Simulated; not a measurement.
input.yaml

```yaml
crystal:
  lattice:
    - [-1.787170107, 1.787170107, 1.787170107]
    - [1.787170107, -1.787170107, 1.787170107]
    - [1.787170107, 1.787170107, -1.787170107]
  atoms:
    - { symbol: Hf, position: [0.0, 0.0, 0.0] }
hamiltonian:
  xc: revpbe
  pseudopotentials:
    kind: paw
    paw:
      Hf: "pseudopotentials/Hf.paw"
basis:
  ecutwfc: 420
  fft_grid_basis: typed
kpoints:
  mp_grid: { grid: [20, 20, 20], shift: [0, 0, 0] }
magnetization:
  spin_polarized: false
scf:
  occupations: { method: fermi_dirac, width: 0.1 }
```

Terminal output

```
Engine: dft, x86_64-unknown-linux-gnu
Pseudopotentials: kind: paw
Pseudopotential: Hf, paw, valence charge 26, recommended cutoff 420 eV (normal) 
Functional definition: revPBE
  parameter kappa = 1.245
  parameter beta = 0.06672455060314922
  exchange = pbe_x(kappa = kappa, mu = beta*pi^2/3)
  correlation = pbe_c(beta = beta)
Crystal: 1 atoms, lattice volume = 22.833 Å³
Basis set: ecut = 420 eV, 429 PW (Γ)
Bands: 17, of which v1, the nominal top of the filled ones, is band 13 counted from 1 (12 counted from 0)
Symmetry: 48 space group operations
Space group: Im-3m (ITA 229), of the structure as read, at distance tolerance 2.8e-5 Å
k-points: 256 of 8000
Non-local potential: Hf, projectors of the file, l = 0: 3, l = 1: 2, l = 2: 2, l = 3: 3
PAW form: soft (Blöchl's): semilocal exchange-correlation on the pseudo side does not see the compensation charge
PAW frozen core: Hf, regenerated for the run's functional, and the local potential with it (the file was generated under x = pbe(κ = 0.804, μ = 0.2195149727645171), c = pbe(β = 0.06672455060314922))
PAW one-centre angular grid: Hf, 590 points (default); XC on 64 Gauss nodes
Initial density: superposition of atomic densities (neutral atoms: chi_scale 0, normalization atom), corrected by the library's trained network
Initial wavefunctions: pseudopotential atomic-orbital guess
Functional: x = revpbe(κ = 1.245, μ = 0.2195149727645171), c = pbe(β = 0.06672455060314922)
SCF iter   1: F=—  HF=-15730.053135 eV  |F-HF|=—  |Δ(HF+E_count)|=         —  Δρ=2.21e-3  dr2=2.98e-4  ethr=1.77e-3  ⟨swp⟩=4.6  Hψ=18246  notcnv=0
SCF iter   2: F=—  HF=-15730.053278 eV  |F-HF|=—  |Δ(HF+E_count)|=   1.43e-4  Δρ=1.33e-3  dr2=1.22e-4  ethr=1.15e-6  ⟨swp⟩=2.1  Hψ=9601  notcnv=0
SCF iter   3: F=—  HF=-15730.053412 eV  |F-HF|=—  |Δ(HF+E_count)|=   1.34e-4  Δρ=3.12e-4  dr2=1.12e-5  ethr=4.69e-7  ⟨swp⟩=2.0  Hψ=7571  notcnv=0
SCF iter   4: F=—  HF=-15730.053399 eV  |F-HF|=—  |Δ(HF+E_count)|=   1.29e-5  Δρ=1.25e-4  dr2=2.11e-6  ethr=4.33e-8  ⟨swp⟩=2.1  Hψ=7882  notcnv=0
SCF iter   5: F=—  HF=-15730.053400 eV  |F-HF|=—  |Δ(HF+E_count)|=   5.62e-7  Δρ=3.04e-5  dr2=9.92e-8  ethr=8.11e-9  ⟨swp⟩=2.5  Hψ=7228  notcnv=0
SCF iter   6: F=-15730.053400 eV  HF=-15730.053400 eV  |F-HF|=1.98e-8  |Δ(HF+E_count)|=   7.85e-8  Δρ=9.11e-6  dr2=8.82e-9  ethr=3.82e-10  ⟨swp⟩=2.9  Hψ=9545  notcnv=0
SCF 1 converged in 6 iterations: F = -15730.053400 eV  dr2 = 8.82e-9
SCF converged after 6 iterations
Free energy (F): -15730.053400 eV
Harris-Foulkes:  -15730.053400 eV  (|F-HF|=1.98e-8)
Internal energy: -15729.986901 eV  (E = F + TS)
E sigma→0 (E₀):  -15730.020151 eV
Entropy (-TS):   -0.066498 eV (-66.498 meV/atom)
Fermi energy:    19.198960 eV
--- Per-component energies (eV) ---
  E_band       = 25.828484
  E_kinetic    = 423.857842
  E_local      = -5122.616259  (includes V_loc(G=0)·N_el)
  E_nonlocal   = -1245.702355
  E_hartree    = 2406.258634
  E_xc         = -300.118157
  E_vxc        = -265.721184  (∫ρ·V_xc dr)
  E_paw        = -6936.090941  (= ΣΔE_a)
  E_vpaw       = 1423.500347  (= ΣTr[D̂ρ^β])
  E_aug_tail   = -0.000001  (compensation charges beyond the density's cutoff)
  E_ewald      = -4955.443495
  E_core_change = -0.132168  (= ΣΔE_core)
  E_smearing   = -0.066498  (= −TS)
  E_closure    = -0.000000  (closes the sum)
  Σ components = -15730.053400   (vs F -15730.053400, Δ=0.00e0)
```

Command:

```sh
dft run input.yaml --threads 2 --pin off --max-ram 5120MiB --backend cpu --events-out ev --progress --plain --runs-dir out
```

On 2 threads of Intel(R) Xeon(R) 6975P-C (Granite Rapids) (shared host) this took about 1.3 s of wall time and 2.3 s of CPU time.
